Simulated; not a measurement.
input.yaml

```yaml
crystal:
  lattice:
    - [0.0, 1.8057818448, 1.8057818448]
    - [1.8057818448, 0.0, 1.8057818448]
    - [1.8057818448, 1.8057818448, 0.0]
  atoms:
    - { symbol: Fe, position: [0.0, 0.0, 0.0] }
hamiltonian:
  xc: lda
  pseudopotentials:
    kind: paw
    paw:
      Fe: "pseudopotentials/Fe.paw"
basis:
  ecutwfc: 420
  fft_grid_basis: typed
kpoints:
  mp_grid: { grid: [15, 15, 15], shift: [0, 0, 0] }
magnetization:
  spin_polarized: false
scf:
  occupations: { method: fermi_dirac, width: 0.1 }
relax:
  max_steps: 60
  f_tol: 0.01
  cell: {}
```

Output

```
Warning: the record states the generating functional pbe (its physics header spells it `PBE`), which answers neither for hamiltonian.xc's functional nor for the lda family's — results may be inconsistent (PPs are generated against a specific XC)
Engine: dft, aarch64-unknown-linux-gnu
Pseudopotentials: kind: paw
Pseudopotential: Fe, paw, valence charge 16, recommended cutoff 420 eV (normal) 
Functional definition: SPW92
  exchange = slater_x
  correlation = pw_c
Crystal: 1 atoms, lattice volume = 11.777 Å³
Basis set: ecut = 420 eV, 259 PW (Γ)
Bands: 12, of which v1, the nominal top of the filled ones, is band 8 counted from 1 (7 counted from 0)
Symmetry: 48 space group operations
Space group: Fm-3m (ITA 225), of the structure as read, at distance tolerance 2.3e-5 Å
k-points: 120 of 3375
Non-local potential: Fe, projectors of the file, l = 0: 3, l = 1: 2, l = 2: 3, l = 3: 1
PAW form: soft (Blöchl's): semilocal exchange-correlation on the pseudo side does not see the compensation charge
PAW frozen core: Fe, regenerated for the run's functional, and the local potential with it (the file was generated under x = pbe(κ = 0.804, μ = 0.2195149727645171), c = pbe(β = 0.06672455060314922))
PAW one-centre angular grid: Fe, 590 points (default); XC on 64 Gauss nodes
Initial density: superposition of atomic densities (neutral atoms: chi_scale 0, normalization atom), corrected by the library's trained network
Initial wavefunctions: pseudopotential atomic-orbital guess
Functional: x = slater, c = lda
SCF iter   1: F=—  HF=-4419.687096 eV  |F-HF|=—  |Δ(HF+E_count)|=         —  Δρ=1.57e-2  dr2=1.24e-2  ethr=1.77e-3  ⟨swp⟩=4.7  Hψ=7325  notcnv=0
SCF iter   2: F=—  HF=-4419.684561 eV  |F-HF|=—  |Δ(HF+E_count)|=   2.54e-3  Δρ=3.22e-3  dr2=3.26e-4  ethr=7.75e-5  ⟨swp⟩=2.2  Hψ=2760  notcnv=0
SCF iter   3: F=—  HF=-4419.684630 eV  |F-HF|=—  |Δ(HF+E_count)|=   6.86e-5  Δρ=9.36e-4  dr2=3.03e-5  ethr=2.04e-6  ⟨swp⟩=1.9  Hψ=2124  notcnv=0
SCF iter   4: F=—  HF=-4419.684639 eV  |F-HF|=—  |Δ(HF+E_count)|=   9.81e-6  Δρ=5.63e-5  dr2=2.16e-7  ethr=1.89e-7  ⟨swp⟩=2.2  Hψ=2250  notcnv=0
iter 5 did not close the SCF: its close was put off for the readings that it lacked (scf_convergence_deferred on its scf_iter line)
SCF iter   5: F=-4419.684639 eV  HF=-4419.684639 eV  |F-HF|=6.44e-10  |Δ(HF+E_count)|=   4.78e-8  Δρ=4.79e-6  dr2=1.25e-9  ethr=1.35e-9  ⟨swp⟩=2.5  Hψ=1939  notcnv=0
SCF iter   6: F=-4419.684639 eV  HF=-4419.684639 eV  |F-HF|=1.64e-11  |Δ(HF+E_count)|=  2.73e-11  Δρ=7.04e-7  dr2=2.75e-11  ethr=7.82e-12  ⟨swp⟩=1.9  Hψ=4509  notcnv=0
SCF 1 converged in 6 iterations: F = -4419.684639 eV  dr2 = 2.75e-11
relax step   1: F+E_penalty+E_count = -4419.68463944 eV  Δ(F+E_penalty+E_count) = +0.000e0 eV  max|allowed force component| = 0.000e0 eV/Å  Δτ_max = 0.0000 Å  P = -43.412 GPa  Ω = 11.777 Å³  (6 SCF iters, dr2 threshold 1.00e-7 eV, accepted)
...
iter 2 did not close the SCF: its close was put off for the readings that it lacked (scf_convergence_deferred on its scf_iter line)
SCF iter   2: F=-4420.040247 eV  HF=-4420.040247 eV  |F-HF|=9.09e-13  |Δ(HF+E_count)|=   8.88e-9  Δρ=4.40e-8  dr2=8.94e-14  ethr=1.00e-12  ⟨swp⟩=2.5  Hψ=2615  notcnv=0
iter 3 did not close the SCF: its close was put off for the readings that it lacked (scf_convergence_deferred on its scf_iter line)
SCF iter   3: F=-4420.040247 eV  HF=-4420.040247 eV  |F-HF|=0.00e0  |Δ(HF+E_count)|=  9.09e-13  Δρ=2.42e-8  dr2=2.36e-14  ethr=1.00e-12  ⟨swp⟩=1.0  Hψ=1440  notcnv=0
iter 4 did not close the SCF: its close was put off for the readings that it lacked (scf_convergence_deferred on its scf_iter line)
SCF iter   4: F=-4420.040247 eV  HF=-4420.040247 eV  |F-HF|=9.09e-13  |Δ(HF+E_count)|=  9.09e-13  Δρ=3.03e-9  dr2=3.51e-16  ethr=1.00e-12  ⟨swp⟩=1.0  Hψ=1440  notcnv=0
iter 5 did not close the SCF: its close was put off for the readings that it lacked (scf_convergence_deferred on its scf_iter line)
SCF iter   5: F=-4420.040247 eV  HF=-4420.040247 eV  |F-HF|=9.09e-13  |Δ(HF+E_count)|=  9.09e-13  Δρ=2.23e-10  dr2=1.12e-18  ethr=1.00e-12  ⟨swp⟩=1.0  Hψ=1440  notcnv=0
SCF iter   6: F=-4420.040247 eV  HF=-4420.040247 eV  |F-HF|=0.00e0  |Δ(HF+E_count)|=  9.09e-13  Δρ=3.62e-10  dr2=5.48e-18  ethr=1.00e-12  ⟨swp⟩=2.5  Hψ=4404  notcnv=0
SCF 8 converged in 6 iterations: F = -4420.040247 eV  dr2 = 5.48e-18
relax step   8: F+E_penalty+E_count = -4420.04024705 eV  Δ(F+E_penalty+E_count) = -9.095e-13 eV  max|allowed force component| = 0.000e0 eV/Å  Δτ_max = 0.0000 Å  P = +0.000 GPa  Ω = 9.611 Å³  stress off target by 1.69e-4 GPa  SCF on the basis re-selected at this cell (its energy is not comparable with the rows above)  (6 SCF iters)
basis re-selected at this cell: Δ(F+E_penalty+E_count) = -9.095e-13 eV, ΔP = -0.002 GPa vs the last step (what re-selecting the basis moved, of the pressure what is left beyond the Pulay correction that the steps carried, after the strain that the cell walked since its last selection, with what the two solves' SCF thresholds leave and, on support functions, any second-order correction that the steps lacked; it is no measure of the basis error at this ecutwfc). This SCF's stress stands 1.69e-4 GPa from its target on what of the cell is left free (relax.cell.stress_tol is 5.00e-2 GPa) and its largest allowed force component is 0.00e0 eV/Å (relax.f_tol is 1.00e-2 eV/Å): within both
SCF converged after 6 iterations
Free energy (F): -4420.040247 eV
Harris-Foulkes:  -4420.040247 eV  (|F-HF|=0.00e0)
Internal energy: -4419.992076 eV  (E = F + TS)
E sigma→0 (E₀):  -4420.016161 eV
Entropy (-TS):   -0.048171 eV (-48.171 meV/atom)
Fermi energy:    22.138444 eV
--- Per-component energies (eV) ---
  E_band       = -156.715219
  E_kinetic    = 357.906790
  E_local      = -1855.813876  (includes V_loc(G=0)·N_el)
  E_nonlocal   = 217.287806
  E_hartree    = 786.882470
  E_xc         = -119.669147
  E_vxc        = -154.914766  (∫ρ·V_xc dr)
  E_paw        = -1303.089820  (= ΣΔE_a)
  E_vpaw       = -294.947112  (= ΣTr[D̂ρ^β])
  E_aug_tail   = 0.000998  (compensation charges beyond the density's cutoff)
  E_ewald      = -2503.898833
  E_core_change = 0.401536  (= ΣΔE_core)
  E_smearing   = -0.048171  (= −TS)
  E_closure    = 0.000000  (closes the sum)
  Σ components = -4420.040247   (vs F -4420.040247, Δ=0.00e0)
--- Forces (eV/Å), atoms counted from 1 ---
  atom   1  Fe    -0.00000000     0.00000000     0.00000000
  max |Σ_I F_I| component: 1.07e-31 eV/Å
--- Stress (GPa, compression-positive) ---
        0.000169      -0.000000      -0.000000
       -0.000000       0.000169       0.000000
       -0.000000       0.000000       0.000169
  P = ⅓ Tr σ = 0.0002 GPa (0.002 kbar)
--- Relaxed structure (6 steps of the walk, 6 accepted, 2 SCFs on fresh bases) ---
  F+E_penalty+E_count = -4420.04024705 eV   max|allowed force component| = 0.000e0 eV/Å   (the final SCF, on the basis selected at the relaxed cell)
  cell:  # Å, volume = 9.6107 Å³
    - [1.35346717811664e-35, 1.6874902468612087, 1.6874902468612087]
    - [1.6874902468612087, -5.437718239543636e-34, 1.6874902468612087]
    - [1.6874902468612087, 1.6874902468612087, -9.872283313735204e-35]
  atoms:
    - { symbol: Fe, position: [0.0, 0.0, 0.0] }
```

The run behind this took 3.6 s (wall time) on 2 threads of Arm Neoverse V2. The host was shared with other jobs. The program was a development build.
